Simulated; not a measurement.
HgO:

```
Hg O
1.0
     3.38139    0.00000    0.00000
     0.00000    3.38139    0.00000
     0.00000    0.00000    3.38139
Hg O
1 1
Direct
  0.50000 0.50000 0.50000
  0.00000 0.00000 0.00000
```

The cell was built by a generator and needn't be a form met in nature.

```yaml
Program: an electronic-structure code
Task: relaxation of cell and atoms
Functional: revPBE
Potentials_or_basis: built-in PAW
Cutoff: "420 eV (not typed: the program's choice for these potentials)"
k_mesh: 8 × 8 × 8
Occupations: fermi-dirac, width 0.05 eV
Spin: no spin polarisation
```

At the start: volume 19.33 Å³/atom.

Q: Where does the relaxation end?

A: It ends after 7 steps and the volume is 14.16 Å³/atom (-26.8 %); space group Pm-3m (No. 221, to 0.05 Å).

Step by step:
```csv
step,energy change (eV),largest force (eV/Å),volume (Å³)
1,0.0000,0.0000,38.66
2,-0.4432,0.0000,33.28
3,-0.6497,0.0000,28.42
4,-0.6430,0.0000,28.42
5,-0.6434,0.0000,28.29
6,-0.6434,0.0000,28.31
7,-0.6432,0.0000,28.31
```

Final structure:
```cif
data_structure
_symmetry_space_group_name_H-M 'P 1'
_symmetry_Int_Tables_number 1
_cell_length_a 3.0478
_cell_length_b 3.0478
_cell_length_c 3.0478
_cell_angle_alpha 90.000
_cell_angle_beta 90.000
_cell_angle_gamma 90.000
_cell_volume 28.31
loop_
_atom_site_label
_atom_site_type_symbol
_atom_site_fract_x
_atom_site_fract_y
_atom_site_fract_z
_atom_site_occupancy
Hg1 Hg 0.50000 0.50000 0.50000 1
O1 O 0.00000 0.00000 0.00000 1
```

Caveat: the volume moved by over 15 %; the plane-wave basis is chosen anew once the cell has moved, so the energies of steps on either side of that aren't comparable; the pressure holds a Pulay correction of +0.4 GPa for the finite cutoff; the PAW data sets come from PBE, with cores solved anew for the run's functional, which leaves a small shift of forces and pressure.

The revPBE cell relaxation behind this (2 atoms in its input) took 4.4 s (wall time) on 2 threads of Arm Neoverse V2, with a peak memory of 0.3 GiB. The command was `dft run input.yaml --threads 2 --pin off --max-ram 5632MiB --backend cpu --events-out ev --progress --plain --runs-dir out`. The host was shared with other jobs. The program was a development build.
